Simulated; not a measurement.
The cell below belongs to a search over invented structures; it isn't taken from experiment.

Input and command of a plane-wave DFT calculation:

```yaml
crystal:
  lattice:
    - [3.95130283, 0.0, 0.0]
    - [0.0, 4.20600019, 0.0]
    - [0.0, 0.0, 5.40152973]
  atoms:
    - { symbol: Cr, position: [0.5, 0.0, 0.5], spin: 3.0 }
    - { symbol: Ag, position: [0.0, 0.5, 0.0] }
    - { symbol: S, position: [0.5, 0.5, 0.5] }
    - { symbol: S, position: [0.0, 0.0, 0.0] }
basis:
  ecutwfc: 420
kpoints:
  mp_grid: { grid: [4, 3, 3] }
hamiltonian:
  xc: pbe
scf:
  occupations: { method: gaussian, width: 0.15 }
  lower_state_search: "off"
output:
  forces: true
  stress: true
  eigenvalues: true
  populations: true
magnetization:
  spin_polarized: true
relax:
  adjacent_minimum: "off"
  f_tol: 0.08
  max_steps: 16
  cell: { stress_tol: 0.8 }
```

```bash
dft run input.yaml --threads 1 --pin off --max-ram 2560MiB --backend cpu --events-out ev --progress --plain --runs-dir out
```

Processor: Arm Neoverse V1, 1 thread, on a host shared with other jobs.

How long does it run, and how much memory does it take?

About 66 s, peak memory 0.38 GiB. It solves 29 bands at 12 k points (after reduction by symmetry) with about 1363 plane waves (on the last cell), in 124 SCF iterations over 14 ionic steps.
